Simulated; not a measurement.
The calculation used DFT PBE, scalar-relativistic, plane waves, PAW. Settings: cutoff 420 eV, Γ-centred meshes spaced at most about 0.3 Å⁻¹, and about 0.25 Å⁻¹ or finer for metals (2π included), Gaussian smearing. No spin polarisation.

All energies are static (0 K, no zero-point motion).

Question: Which of these relaxed structures of Li3Si2N3 is the lowest in energy?
A.

Space group Cc (No. 9). a = 8.606 Å, b = 5.201 Å, c = 8.240 Å, α = 90.00°, β = 98.96°, γ = 90.00°
```csv
atom,site,symmetry,x,y,z
Li,4a,1,0.8244,0.1022,0.1967
Li,4a,1,0.5101,0.2096,0.0380
Li,4a,1,0.6098,0.6467,0.2431
Si,4a,1,0.6559,0.7744,0.9203
Si,4a,1,0.3753,0.7851,0.9054
N,4a,1,0.3151,0.0979,0.8791
N,4a,1,0.7149,0.0979,0.9303
N,4a,1,0.4954,0.6816,0.7673
```

B.

Space group Pm (No. 6). a = 4.695 Å, b = 2.767 Å, c = 7.026 Å, α = 90.00°, β = 104.37°, γ = 90.00°
| atom | site | symmetry | x | y | z |
| --- | --- | --- | --- | --- | --- |
| Li | 1b | m | 0.0747 | 0.5000 | 0.2872 |
| Li | 1a | m | 0.8785 | 0.0000 | 0.7898 |
| Li | 1b | m | 0.4944 | 0.5000 | 0.0221 |
| Si | 1b | m | 0.2825 | 0.5000 | 0.6414 |
| Si | 1a | m | 0.6911 | 0.0000 | 0.4163 |
| N | 1a | m | 0.3630 | 0.0000 | 0.8167 |
| N | 1b | m | 0.8776 | 0.5000 | 0.5656 |
| N | 1a | m | 0.3382 | 0.0000 | 0.4609 |

Answer: A. The other, B, lies 45 meV/atom higher. Counting N atoms around Li and Si (those within 1.25 times the shortest such distance or 1.15 times the sum of covalent radii; a plus sign parts nearer from farther groups; a slash parts the counts of unlike sites): A has Li 3/3+1, Si 3; B has Li 2/2+1/3+1, Si 3/5. A holds Si–Si pairs (shortest 2.40 Å); in B the shortest Si–Si distance is 2.77 Å, near bonding range too. Origin: A, invented, then shaken at random and relaxed again; B, invented. The lowest form computed isn't among them: it has space group P1 (No. 1), 10.5 Å³/atom and lies 69 meV/atom below the best shown.

Cells relaxed within their symmetry can be saddle points. Some types were kept out of the candidates beforehand, so the set may lack a known form.
